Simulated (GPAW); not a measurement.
# SnS (Pm-3m) in GPAW: settings compared

The runs below take SnS through band structure, with PBE, LDA, PBEsol.

Program: GPAW 26.7.0. These are calculated values, not measurements. Logs are shortened: lines on timing, memory, paths and dates and some standing lists are left out, and cuts for length are marked. The log counts tension as positive stress, the text compression.

### Step 1. The structure

The structure is cubic, space group Pm-3m (No. 221). The conventional cell has a = 3.663 Å, b = 3.663 Å, c = 3.663 Å, α = 90.00°, β = 90.00°, γ = 90.00°. Sn (site symmetry m-3m) has 8 S at 3.17 Å as nearest neighbours. S (site symmetry m-3m) has 8 Sn at 3.17 Å as nearest neighbours.

The cell was built by a generator and needn't be a form met in nature.

### Step 2. Band structure, PBE

Contents of run.py:

```python
from ase import Atoms
from ase.dft.bandgap import bandgap
from ase.io import write
from ase.units import GPa
from gpaw import GPAW, PW

atoms = Atoms(['Sn', 'S'],
              cell=[[3.66317621, 0.0, 0.0],
                    [0.0, 3.66317621, 0.0],
                    [0.0, 0.0, 3.66317621]],
              scaled_positions=[[0.0, 0.0, 0.0],
                                [0.5, 0.5, 0.5]],
              pbc=True)

calc = GPAW(mode=PW(600),
            xc='PBE',
            kpts={'size': (7, 7, 7), 'gamma': True},
            occupations={'name': 'fermi-dirac', 'width': 0.05},
            nbands=19,
            convergence={'density': 1e-05, 'energy': 1e-05},
            maxiter=150,
            txt='gpaw.txt')
atoms.calc = calc
energy = atoms.get_potential_energy()
forces = atoms.get_forces()
stress = atoms.get_stress()
calc.write('gs.gpw')
write('result.traj', atoms)
print(f'Energy: {energy:.6f} eV')
print('Forces (eV/A):')
print(forces.round(4))
print('Stress (GPa):', (stress / GPa).round(3))
print('Fermi level:', round(calc.get_fermi_level(), 4), 'eV')
print(f'Gap: {bandgap(calc)[0]:.4f} eV, direct: {bandgap(calc, direct=True)[0]:.4f} eV')

path = atoms.cell.bandpath('GXMGRX,MR', npoints=80, eps=1e-4)
bs_calc = calc.fixed_density(kpts=path, symmetry='off', nbands=30,
                             convergence={'bands': 'CBM+6.0', 'eigenstates': 1e-6}, txt='bands.txt')
bs = bs_calc.band_structure()
bs.write('bs.json')
print(f'Gap on the path: {bandgap(bs_calc)[0]:.4f} eV')
```

Potentials or basis: GPAW PAW data sets (gpaw-data 1.2.1), pw.

Launch:

```bash
$ OMP_NUM_THREADS=1 python run.py
```

gpaw.txt:

```text
__  _  _
 | _ |_)|_||  |
 |__||  | ||/\| - 26.7.0

Input parameters:
  mode=PW(ecut=600.0),
  convergence={'density': 1e-05, 'energy': 1e-05},
  kpts=MonkhorstPack(size=(7, 7, 7), gamma=True),
  maxiter=150,
  nbands=19,
  occupations=Occupations(name='fermi-dirac', width=0.05),
  xc=XC(name='PBE')

Diagonalizing LCAO Hamiltonian
Converting LCAO to pw mode
   .--------.
  /|        |
 * |        |
 | |   S    |
 | .--------.
 |/        /
 Sn-------*

Atoms  # Å, Bohr magnetons
|   | symbol |        x |        y |        z |    initial magnetic moments |
|---|--------|----------|----------|----------|-----------------------------|
| 0 |     Sn | 0.000000 | 0.000000 | 0.000000 | ( 0.0000,  0.0000,  0.0000) |
| 1 |      S | 1.831588 | 1.831588 | 1.831588 | ( 0.0000,  0.0000,  0.0000) |

Unit cell  # Å
| periodic |        x |        y |        z |  lengths |    angles |
|----------|----------|----------|----------|----------|-----------|
|      yes | 3.663176 | 0.000000 | 0.000000 | 3.663176 | 90.000000 |
|      yes | 0.000000 | 3.663176 | 0.000000 | 3.663176 | 90.000000 |
|      yes | 0.000000 | 0.000000 | 3.663176 | 3.663176 | 90.000000 |

Number of symmetries: 48
Symmetry operations  # r_c * U_cc + t_c -> r_c
|    | kind |            matrix            |
|----|------|------------------------------|
|  0 |  E   |  1, 0, 0,  0, 1, 0,  0, 0, 1 |
|  1 |  σ   |  1, 0, 0,  0, 1, 0,  0, 0,-1 |
|  2 |  σ   |  1, 0, 0,  0, 0, 1,  0, 1, 0 |
|  3 |  C4  |  1, 0, 0,  0, 0, 1,  0,-1, 0 |
|  4 |  C4  |  1, 0, 0,  0, 0,-1,  0, 1, 0 |
|  5 |  σ   |  1, 0, 0,  0, 0,-1,  0,-1, 0 |
|  6 |  σ   |  1, 0, 0,  0,-1, 0,  0, 0, 1 |
|  7 |  C2  |  1, 0, 0,  0,-1, 0,  0, 0,-1 |
|  8 |  σ   |  0, 1, 0,  1, 0, 0,  0, 0, 1 |
|  9 |  C2  |  0, 1, 0,  1, 0, 0,  0, 0,-1 |
| 10 |  C3  |  0, 1, 0,  0, 0, 1,  1, 0, 0 |
| 11 |  S6  |  0, 1, 0,  0, 0, 1, -1, 0, 0 |
| 12 |  S6  |  0, 1, 0,  0, 0,-1,  1, 0, 0 |
| 13 |  C3  |  0, 1, 0,  0, 0,-1, -1, 0, 0 |
| 14 |  C4  |  0, 1, 0, -1, 0, 0,  0, 0, 1 |
| 15 |  S4  |  0, 1, 0, -1, 0, 0,  0, 0,-1 |
| 16 |  C3  |  0, 0, 1,  1, 0, 0,  0, 1, 0 |
| 17 |  S6  |  0, 0, 1,  1, 0, 0,  0,-1, 0 |
| 18 |  σ   |  0, 0, 1,  0, 1, 0,  1, 0, 0 |
| 19 |  C4  |  0, 0, 1,  0, 1, 0, -1, 0, 0 |
| 20 |  C2  |  0, 0, 1,  0,-1, 0,  1, 0, 0 |
| 21 |  S4  |  0, 0, 1,  0,-1, 0, -1, 0, 0 |
| 22 |  S6  |  0, 0, 1, -1, 0, 0,  0, 1, 0 |
| 23 |  C3  |  0, 0, 1, -1, 0, 0,  0,-1, 0 |
| 24 |  S6  |  0, 0,-1,  1, 0, 0,  0, 1, 0 |
| 25 |  C3  |  0, 0,-1,  1, 0, 0,  0,-1, 0 |
| 26 |  C4  |  0, 0,-1,  0, 1, 0,  1, 0, 0 |
| 27 |  σ   |  0, 0,-1,  0, 1, 0, -1, 0, 0 |
| 28 |  S4  |  0, 0,-1,  0,-1, 0,  1, 0, 0 |
| 29 |  C2  |  0, 0,-1,  0,-1, 0, -1, 0, 0 |
| 30 |  C3  |  0, 0,-1, -1, 0, 0,  0, 1, 0 |
| 31 |  S6  |  0, 0,-1, -1, 0, 0,  0,-1, 0 |
| 32 |  C4  |  0,-1, 0,  1, 0, 0,  0, 0, 1 |
| 33 |  S4  |  0,-1, 0,  1, 0, 0,  0, 0,-1 |
| 34 |  S6  |  0,-1, 0,  0, 0, 1,  1, 0, 0 |
| 35 |  C3  |  0,-1, 0,  0, 0, 1, -1, 0, 0 |
| 36 |  C3  |  0,-1, 0,  0, 0,-1,  1, 0, 0 |
| 37 |  S6  |  0,-1, 0,  0, 0,-1, -1, 0, 0 |
| 38 |  σ   |  0,-1, 0, -1, 0, 0,  0, 0, 1 |
| 39 |  C2  |  0,-1, 0, -1, 0, 0,  0, 0,-1 |
| 40 |  σ   | -1, 0, 0,  0, 1, 0,  0, 0, 1 |
| 41 |  C2  | -1, 0, 0,  0, 1, 0,  0, 0,-1 |
| 42 |  C2  | -1, 0, 0,  0, 0, 1,  0, 1, 0 |
| 43 |  S4  | -1, 0, 0,  0, 0, 1,  0,-1, 0 |
| 44 |  S4  | -1, 0, 0,  0, 0,-1,  0, 1, 0 |
| 45 |  C2  | -1, 0, 0,  0, 0,-1,  0,-1, 0 |
| 46 |  C2  | -1, 0, 0,  0,-1, 0,  0, 0, 1 |
| 47 |  i   | -1, 0, 0,  0,-1, 0,  0, 0,-1 |

BZ-sampling:
  Number of BZ points: 343
  Number of IBZ points: 20

  Monkhorst-Pack size: [7, 7, 7]
  Monkhorst-Pack shift: [0, 0, 0]

K-points  # in reciprocal-cell coordinates
|     |                                coordinates |     weight |
|-----|--------------------------------------------|------------|
|   0 | (  0.00000000,   0.00000000,   0.00000000) | 0.00291545 |
|   1 | (  0.14285714,   0.00000000,   0.00000000) | 0.01749271 |
|   2 | (  0.14285714,   0.14285714,   0.00000000) | 0.03498542 |
|   3 | (  0.14285714,   0.14285714,   0.14285714) | 0.02332362 |
|   4 | (  0.28571429,   0.00000000,   0.00000000) | 0.01749271 |
|   5 | (  0.28571429,   0.14285714,   0.00000000) | 0.06997085 |
|   6 | (  0.28571429,   0.14285714,   0.14285714) | 0.06997085 |
|   7 | (  0.28571429,   0.28571429,   0.00000000) | 0.03498542 |
|   8 | (  0.28571429,   0.28571429,   0.14285714) | 0.06997085 |
|   9 | (  0.28571429,   0.28571429,   0.28571429) | 0.02332362 |
| ... |                                            |            |
|  19 | (  0.42857143,   0.42857143,   0.42857143) | 0.02332362 |

Plane wave coefficients: 1659
Cutoff: 600.0 eV

Spin-components: 1 (collinear spins)
Bands:           19
Projectors:      11
Spin-degeneracy: 2
Datatype:        complex128

Parallelization:
  kpt:    1
  domain: 1
  band:   1

Density:
  Valence electrons: 20.0
  Components: 1
  Grid points: [21 21 21]
  Charge: 0.0  # |e|

Potential:
  Grid points: [21 21 21]

species:
  Sn:
    name:    Tin
    Z:       50.0
    valence: 14
    core:    36
    charge:  0.0  # [|e|]
    compensation charges:
      type: gauss
      rc: 0.38  # [Å]
      lmax: 2
    cutoffs:
      filter: 2.23  # [Å]
      core: 2.35  # [Å]
    projectors
    | kind |    occ | energy [eV] | rcut [Å] |
    |------|--------|-------------|----------|
    |   5s |  2.000 |     -10.538 |    1.201 |
    |   5p |  2.000 |      -3.696 |    1.270 |
    |   4d | 10.000 |     -25.845 |    1.185 |
    |    s |        |      16.674 |    1.201 |
    |    p |        |      23.515 |    1.270 |
    |    d |        |       1.367 |    1.185 |

    Using partial waves for Sn as LCAO basis

  S:
    name:    Sulfur
    Z:       16.0
    valence: 6
    core:    10
    charge:  0.0  # [|e|]
    compensation charges:
      type: gauss
      rc: 0.24  # [Å]
      lmax: 2
    cutoffs:
      filter: 1.77  # [Å]
      core: 1.66  # [Å]
    projectors
    | kind |    occ | energy [eV] | rcut [Å] |
    |------|--------|-------------|----------|
    |   3s |  2.000 |     -17.254 |    0.974 |
    |   3p |  4.000 |      -7.008 |    0.979 |
    |    s |        |       9.957 |    0.974 |
    |    p |        |      20.203 |    0.979 |
    |    d |        |       0.000 |    0.900 |

    Using partial waves for S as LCAO basis

Reference energy: -178868.313205  # eV

eigensolver:
  PPCG
  Converge bands: occupied
  niter=2

density mixing:
  MSR1-Mixer
  Pratt-step length: 0.05
  Maximum mixing coefficient: 0.75
  Old densities: 10
  SVD Regularization: 0.005
  Good broyden scale: 1.0
  Trust region scale: 1.0
  Backstep threshold: 4.0
  History deletion threshold: 6.0
  Fourier metric: weight=20.0, sigma=0.015

occupation numbers:
  Fermi-Dirac:
    width: 0.0500  # eV

poisson solver:
  ecut: 4800.0  # eV

xc functional:
  name: PBE with 2 nearest neighbor stencil

convergence criteria:
- Maximum integral of absolute [dens]ity change: 1e-05 electrons / valence electron
- Maximum [total energy] change in last 3 cyles: 1e-05 eV / valence electron
- Maximum integral of absolute [eigenst]ate change: 4e-08 eV^2 / valence electron
maximum number of iterations: 150

SCF iterations
|iter     | |      energy | eigst |  dens |
|---------|-|-------------|-------|-------|
|iter:   1| |   -8.910016 | -0.25 |       |
|iter:   2| |   -8.763193 | -2.17 | -1.14 |
|iter:   3| |   -8.379652 | -1.85 | -1.20 |
|iter:   4| |   -8.371633 | -3.63 | -1.86 |
|iter:   5| |   -8.371259 | -4.21 | -2.16 |
|iter:   6| |   -8.371267 | -5.67 | -3.12 |
|iter:   7| |   -8.371275c| -6.52 | -3.50 |
|iter:   8| |   -8.371275c| -8.19c| -4.45 |
|iter:   9| |   -8.371275c| -8.20c| -5.16c|

Converged in 9 steps
Energy contributions relative to reference atoms: (reference = -178868.313205)

Energy contributions:
  Kinetic:           4.419934
  Coulomb:          -5.952354
  Zero:              0.098827
  External:          0.000000
  Xc:               -6.934591
  Entropy:          -0.006184
  Spinorbit:         0.000000
  ----------------------------
  Free energy:      -8.374367
  Extrapolated:     -8.371275

dipole moment: (-12.413595, -12.413595, -12.413595)  # |e|*Ang

Fermi level: 5.654
Eigenvalues  # (at kpt = [0.000, 0.000, 0.000])
| band index |      eig [eV] | occ [0-2] |
|------------|---------------|-----------|
|          0 |       -15.875 |     2.000 |
|        ... |               |           |
|          2 |       -15.800 |     2.000 |
|          3 |       -15.800 |     2.000 |
|          4 |       -15.800 |     2.000 |
|          5 |        -7.247 |     2.000 |
|          6 |         0.025 |     2.000 |
|          7 |         3.972 |     2.000 |
[... 9 lines left out ...]
|         17 |        17.753 |     0.000 |
|         18 |        18.870 |     0.000 |

No gap
No difference between direct/indirect transitions

Forces  # eV/Ang
|        x |        y |       z |
|----------|----------|---------|
| -0.00000 | -0.00000 | 0.00000 |  # Sn   0
|  0.00000 |  0.00000 | 0.00000 |  # S    1

Stress tensor  # eV/Ang^3
|        x |        y |        z |
|----------|----------|----------|
| 0.029559 | 0.000000 | 0.000000 |
| 0.000000 | 0.029559 | 0.000000 |
| 0.000000 | 0.000000 | 0.029559 |

# Writing to gs.gpw (mode='')
```

Wall time 72 s (1 thread of Arm Neoverse N1, shared host); peak memory 0.25 GiB.

Results:

```yaml
Free_energy: -8.3744 eV
Pressure: -4.7 GPa
Band_gap_along_the_path: none (metal or under the smearing width)
```

Levels at the corners of the path, in eV from the Fermi level:
```tsv
point	band 6	band 7	band 8	band 9	band 10	band 11	band 12	band 13	band 14	band 15
Γ	-12.90	-5.63	-1.68	-1.68	-1.68	4.91	4.91	5.85	5.85	5.85
X	-11.94	-7.88	-0.68	-0.68	0.07	0.31	3.50	3.50	6.84	8.11
M	-11.33	-5.74	-4.46	-4.46	-0.37	3.84	3.84	5.17	6.72	8.77
Γ	-12.90	-5.63	-1.68	-1.68	-1.68	4.91	4.91	5.85	5.85	5.85
R	-10.99	-4.19	-2.63	-2.63	-2.63	-0.65	-0.65	-0.65	12.90	12.90
X	-11.94	-7.88	-0.68	-0.68	0.07	0.31	3.50	3.50	6.84	8.11
M	-11.33	-5.74	-4.46	-4.46	-0.37	3.84	3.84	5.17	6.72	8.77
R	-10.99	-4.19	-2.63	-2.63	-2.63	-0.65	-0.65	-0.65	12.90	12.90
```

Caveat: spin-orbit coupling is left out, which moves the levels of the heavy elements.

### Step 3. Band structure, PBE, spin-orbit coupling, no magnetisation

run.py: that of step 2 with these lines changed.

```diff
@@ -1 +1,2 @@
+import numpy as np
 from ase import Atoms
@@ -5,2 +6,3 @@
 from gpaw import GPAW, PW
+from gpaw.spinorbit import soc_eigenstates
 
@@ -16,3 +18,3 @@
             xc='PBE',
-            kpts={'size': (7, 7, 7), 'gamma': True},
+            kpts={'size': (5, 5, 5), 'gamma': True},
             occupations={'name': 'fermi-dirac', 'width': 0.05},
@@ -35,3 +37,3 @@
 
-path = atoms.cell.bandpath('GXMGRX,MR', npoints=80, eps=1e-4)
+path = atoms.cell.bandpath('GXMGRX,MR', npoints=60, eps=1e-4)
 bs_calc = calc.fixed_density(kpts=path, symmetry='off', nbands=30,
@@ -41 +43,7 @@
 print(f'Gap on the path: {bandgap(bs_calc)[0]:.4f} eV')
+
+soc = soc_eigenstates(bs_calc, theta=0, phi=0)
+np.savetxt('soc_bands.dat', soc.eigenvalues(), fmt='%.4f')
+mesh = soc_eigenstates('gs.gpw', theta=0, phi=0)
+np.savetxt('soc_mesh.dat', mesh.eigenvalues(), fmt='%.4f')
+print('Fermi level with spin-orbit coupling:', round(mesh.fermi_level, 4), 'eV')
```

Potentials or basis: GPAW PAW data sets (gpaw-data 1.2.1), pw.

Launch:

```bash
$ OMP_NUM_THREADS=1 python run.py
```

Run time: 51 s. Hardware: 1 thread of Arm Neoverse N1, shared host; peak memory 0.24 GiB.

The run converged. Its results:

```
Free energy             : -8.3603 eV
Pressure                : -4.6 GPa
Band gap along the path : none (metal or under the smearing width)
```

Levels at the corners of the path, in eV from the Fermi level:
| point | band 18 | band 19 | band 20 | band 21 | band 22 | band 23 |
| --- | --- | --- | --- | --- | --- | --- |
| Γ | -1.60 | -1.60 | -1.60 | 4.93 | 4.93 | 4.93 |
| X | -0.62 | 0.06 | 0.06 | 0.33 | 0.33 | 3.27 |
| M | -4.40 | -0.34 | -0.34 | 3.64 | 3.64 | 3.99 |
| Γ | -1.60 | -1.60 | -1.60 | 4.93 | 4.93 | 4.93 |
| R | -2.59 | -2.59 | -2.59 | -0.98 | -0.98 | -0.47 |
| X | -0.62 | 0.06 | 0.06 | 0.33 | 0.33 | 3.27 |
| M | -4.40 | -0.34 | -0.34 | 3.64 | 3.64 | 3.99 |
| R | -2.59 | -2.59 | -2.59 | -0.98 | -0.98 | -0.47 |

Caveat: spin-orbit coupling was added after a scalar SCF, so levels and gaps hold it while energy, forces, pressure and moments don't; this program's spin-orbit splittings come out too wide for heavy elements.

### Step 4. Band structure, LDA

run.py: that of step 3 with these lines changed.

```diff
@@ -1,2 +1 @@
-import numpy as np
 from ase import Atoms
@@ -4,5 +3,5 @@
 from ase.io import write
-from ase.units import GPa
+from ase.units import Bohr, GPa
 from gpaw import GPAW, PW
-from gpaw.spinorbit import soc_eigenstates
+from gpaw.elf import elf_from_dft_calculation
 
@@ -17,4 +16,4 @@
 calc = GPAW(mode=PW(600),
-            xc='PBE',
-            kpts={'size': (5, 5, 5), 'gamma': True},
+            xc='LDA',
+            kpts={'size': (7, 7, 7), 'gamma': True},
             occupations={'name': 'fermi-dirac', 'width': 0.05},
@@ -37,3 +36,8 @@
 
-path = atoms.cell.bandpath('GXMGRX,MR', npoints=60, eps=1e-4)
+# fields on the real-space grid
+write('density.cube', atoms, data=calc.get_pseudo_density() * Bohr**3)
+write('potential.cube', atoms, data=calc.get_electrostatic_potential())
+write('elf.cube', atoms, data=elf_from_dft_calculation(calc).data)
+
+path = atoms.cell.bandpath('GXMGRX,MR', npoints=100, eps=1e-4)
 bs_calc = calc.fixed_density(kpts=path, symmetry='off', nbands=30,
@@ -43,7 +47 @@
 print(f'Gap on the path: {bandgap(bs_calc)[0]:.4f} eV')
-
-soc = soc_eigenstates(bs_calc, theta=0, phi=0)
-np.savetxt('soc_bands.dat', soc.eigenvalues(), fmt='%.4f')
-mesh = soc_eigenstates('gs.gpw', theta=0, phi=0)
-np.savetxt('soc_mesh.dat', mesh.eigenvalues(), fmt='%.4f')
-print('Fermi level with spin-orbit coupling:', round(mesh.fermi_level, 4), 'eV')
```

Potentials or basis: the program's PAW data sets (release 1.2.1) made for this functional, pw.

Launch:

```bash
$ OMP_NUM_THREADS=1 python run.py
```

Run time: 83 s. Hardware: 1 thread of Arm Neoverse N1, shared host; peak memory 0.28 GiB.

Results (log left out):

* Free energy: -9.5717 eV
* Pressure: -9.0 GPa
* Band gap along the path: none (metal or under the smearing width)

Levels at the corners of the path, in eV from the Fermi level:
```
point  band 8  band 9  band 10  band 11  band 12  band 13
    Γ   -1.66   -1.66    -1.66     4.89     4.89     5.73
    X   -0.63   -0.63    -0.01     0.27     3.39     3.39
    M   -4.47   -4.47    -0.32     3.78     3.78     5.03
    Γ   -1.66   -1.66    -1.66     4.89     4.89     5.73
    R   -2.60   -2.60    -2.60    -0.72    -0.72    -0.72
    X   -0.63   -0.63    -0.01     0.27     3.39     3.39
    M   -4.47   -4.47    -0.32     3.78     3.78     5.03
    R   -2.60   -2.60    -2.60    -0.72    -0.72    -0.72
```

Caveat: spin-orbit coupling is left out, which moves the levels of the heavy elements.

### Step 5. Band structure, PBEsol

Contents of run.py:

```python
from ase.dft.bandgap import bandgap
from ase.io import read, write
from ase.units import GPa
from gpaw import GPAW, PW, setup_paths

setup_paths.insert(0, '.')

atoms = read('SnS.xyz')

calc = GPAW(mode=PW(600),
            xc='PBEsol',
            kpts={'size': (7, 7, 7), 'gamma': True},
            occupations={'name': 'fermi-dirac', 'width': 0.05},
            nbands=19,
            convergence={'density': 1e-05, 'energy': 1e-05},
            maxiter=150,
            txt='gpaw.txt')
atoms.calc = calc
energy = atoms.get_potential_energy()
forces = atoms.get_forces()
stress = atoms.get_stress()
calc.write('gs.gpw')
write('result.traj', atoms)
print(f'Energy: {energy:.6f} eV')
print('Forces (eV/A):')
print(forces.round(4))
print('Stress (GPa):', (stress / GPa).round(3))
print('Fermi level:', round(calc.get_fermi_level(), 4), 'eV')
print(f'Gap: {bandgap(calc)[0]:.4f} eV, direct: {bandgap(calc, direct=True)[0]:.4f} eV')

path = atoms.cell.bandpath('GXMGRX,MR', npoints=60, eps=1e-4)
bs_calc = calc.fixed_density(kpts=path, symmetry='off', nbands=30,
                             convergence={'bands': 'CBM+6.0', 'eigenstates': 1e-6}, txt='bands.txt')
bs = bs_calc.band_structure()
bs.write('bs.json')
print(f'Gap on the path: {bandgap(bs_calc)[0]:.4f} eV')
```

Contents of SnS.xyz:

```xyz
2
Lattice="3.6631762100 0.0000000000 0.0000000000 0.0000000000 3.6631762100 0.0000000000 0.0000000000 0.0000000000 3.6631762100" Properties=species:S:1:pos:R:3 pbc="T T T"
Sn     0.0000000000      0.0000000000      0.0000000000
S      1.8315881050      1.8315881050      1.8315881050
```

Potentials or basis: PAW data sets generated in the run's folder for this functional, pw.

Launch:

```bash
$ gpaw-setup -f PBEsol S Sn
$ OMP_NUM_THREADS=1 python run.py
```

Wall time 61 s (1 thread of Arm Neoverse N1, shared host); peak memory 0.23 GiB.

It converged, with:

```yaml
Free_energy: -9.0737 eV
Pressure: -7.7 GPa
Band_gap_along_the_path: none (metal or under the smearing width)
```

Levels at the corners of the path, in eV from the Fermi level:
| point | band 7 | band 8 | band 9 | band 10 | band 11 | band 12 | band 13 | band 14 |
| --- | --- | --- | --- | --- | --- | --- | --- | --- |
| Γ | -5.66 | -1.69 | -1.69 | -1.69 | 4.81 | 4.81 | 5.82 | 5.82 |
| X | -7.93 | -0.68 | -0.68 | 0.00 | 0.30 | 3.44 | 3.44 | 6.73 |
| M | -5.79 | -4.51 | -4.51 | -0.36 | 3.80 | 3.80 | 5.13 | 6.62 |
| Γ | -5.66 | -1.69 | -1.69 | -1.69 | 4.81 | 4.81 | 5.82 | 5.82 |
| R | -4.22 | -2.66 | -2.66 | -2.66 | -0.72 | -0.72 | -0.72 | 12.80 |
| X | -7.93 | -0.68 | -0.68 | 0.00 | 0.30 | 3.44 | 3.44 | 6.73 |
| M | -5.79 | -4.51 | -4.51 | -0.36 | 3.80 | 3.80 | 5.13 | 6.62 |
| R | -4.22 | -2.66 | -2.66 | -2.66 | -0.72 | -0.72 | -0.72 | 12.80 |

Caveat: spin-orbit coupling is left out, which moves the levels of the heavy elements.

### Step 6. Overview

| level | potentials or basis | spin | k mesh | band points | spin axis theta (degrees) | spin axis phi (degrees) | soc after scf | pressure (GPa) |
| --- | --- | --- | --- | --- | --- | --- | --- | --- |
| PBE | GPAW PAW data sets (gpaw-data 1.2.1), pw | off | 7 × 7 × 7 | 80 | - | - | - | -4.7 |
| PBE | GPAW PAW data sets (gpaw-data 1.2.1), pw | SOC, no magnetisation | 5 × 5 × 5 | 60 | 0 | 0 | second variation | -4.6 |
| LDA | the program's PAW data sets (release 1.2.1) made for this functional, pw | off | 7 × 7 × 7 | 100 | - | - | - | -9.0 |
| PBEsol | PAW data sets generated in the run's folder for this functional, pw | off | 7 × 7 × 7 | 60 | - | - | - | -7.7 |

Alike in all rows: task band structure; cell as given; cutoff (eV) 600; smearing fermi-dirac 0.05 eV.

Caveats: spin-orbit coupling is left out, which moves the levels of the heavy elements (some runs); spin-orbit coupling was added after a scalar SCF, so levels and gaps hold it while energy, forces, pressure and moments don't (some runs); this program's spin-orbit splittings come out too wide for heavy elements (some runs).

Absolute energies hang on the potentials; compare differences alone.
